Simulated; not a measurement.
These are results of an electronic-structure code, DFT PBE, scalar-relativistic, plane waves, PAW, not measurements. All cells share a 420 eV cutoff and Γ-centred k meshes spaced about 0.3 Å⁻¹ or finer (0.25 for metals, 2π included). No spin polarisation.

These are static total energies at zero pressure.

Compare these two cells of Al2Ga3Sb3, each relaxed at this level.

A.

```yaml
crystal:
  lattice:
    - [5.71807, 0.00000, 0.00000]
    - [0.00000, 5.71807, 0.00000]
    - [0.00000, 0.00000, 5.71807]
  atoms:
    - { symbol: Al, position: [0.50000, 0.50000, 0.50000] }
    - { symbol: Al, position: [0.00000, 0.00000, 0.00000] }
    - { symbol: Ga, position: [0.00000, 0.50000, 0.50000] }
    - { symbol: Ga, position: [0.50000, 0.00000, 0.50000] }
    - { symbol: Ga, position: [0.50000, 0.50000, 0.00000] }
    - { symbol: Sb, position: [0.50000, 0.00000, 0.00000] }
    - { symbol: Sb, position: [0.00000, 0.50000, 0.00000] }
    - { symbol: Sb, position: [0.00000, 0.00000, 0.50000] }
```

B.

```yaml
crystal:
  lattice:
    - [8.61069, 0.00000, 0.00000]
    - [-4.30534, 7.45707, 0.00000]
    - [0.00000, 0.00000, 6.00379]
  atoms:
    - { symbol: Al, position: [0.66667, 0.33333, 0.50000] }
    - { symbol: Al, position: [0.66667, 0.33333, 0.00000] }
    - { symbol: Al, position: [0.33333, 0.66667, 0.00000] }
    - { symbol: Al, position: [0.33333, 0.66667, 0.50000] }
    - { symbol: Ga, position: [0.67042, 0.67042, 0.25000] }
    - { symbol: Ga, position: [0.32958, 0.00000, 0.25000] }
    - { symbol: Ga, position: [0.00000, 0.32958, 0.25000] }
    - { symbol: Ga, position: [0.32958, 0.32958, 0.75000] }
    - { symbol: Ga, position: [0.67042, 0.00000, 0.75000] }
    - { symbol: Ga, position: [0.00000, 0.67042, 0.75000] }
    - { symbol: Sb, position: [0.00000, 0.66193, 0.25000] }
    - { symbol: Sb, position: [0.33807, 0.33807, 0.25000] }
    - { symbol: Sb, position: [0.66193, 0.00000, 0.25000] }
    - { symbol: Sb, position: [0.00000, 0.33807, 0.75000] }
    - { symbol: Sb, position: [0.66193, 0.66193, 0.75000] }
    - { symbol: Sb, position: [0.33807, 0.00000, 0.75000] }
```

Question: Which form is favoured at zero pressure, and by what margin per atom?

Answer: A is lower, by 19 meV/atom. A has space group Pm-3m (No. 221), 23.4 Å³/atom and no gap on its mesh; B has space group P6_3/mcm (No. 193), 24.1 Å³/atom and no gap. Counting Sb atoms around Al and Ga (those within 1.25 times the shortest such distance or 1.15 times the sum of covalent radii, 1.27 where that leaves under three; the shortest distance is added where it exceeds 1.18 times the sum of covalent radii; a slash parts the counts of unlike sites), A has Al 6/12 from 4.0 Å, Ga 4 and B has Al 6 from 3.2 Å, Ga 5. The denser one is the lower, and pressure would at first widen the difference. Even the lower one lies +0.11 eV/atom against the reference forms of the elements (uncorrected), so neither is stable at this level. Both come from trial cells of a structure search, whose lowest cell (P-4m2, 29.2 Å³/atom) lies 135 meV/atom below the lower of the two.

The k mesh leaves some 4 meV/atom of noise in the energy of each metallic cell. These runs have no spin–orbit coupling, which can matter for Sb. Cells relaxed within their symmetry can be saddle points. Some structure types and database cells were kept out of the candidates from the start, so a known form may be missing.

Timing: 3 of the runs behind this (PBE cell relaxation; inputs of 8 to 16 atoms) took 53 s to 8 min of wall time each, on one thread of Arm Neoverse V2. Launch command: `dft run input.yaml --threads 1 --pin off --max-ram 2560MiB --backend cpu --events-out ev --progress --plain --runs-dir out`. The hosts were shared, and the program was a development build.
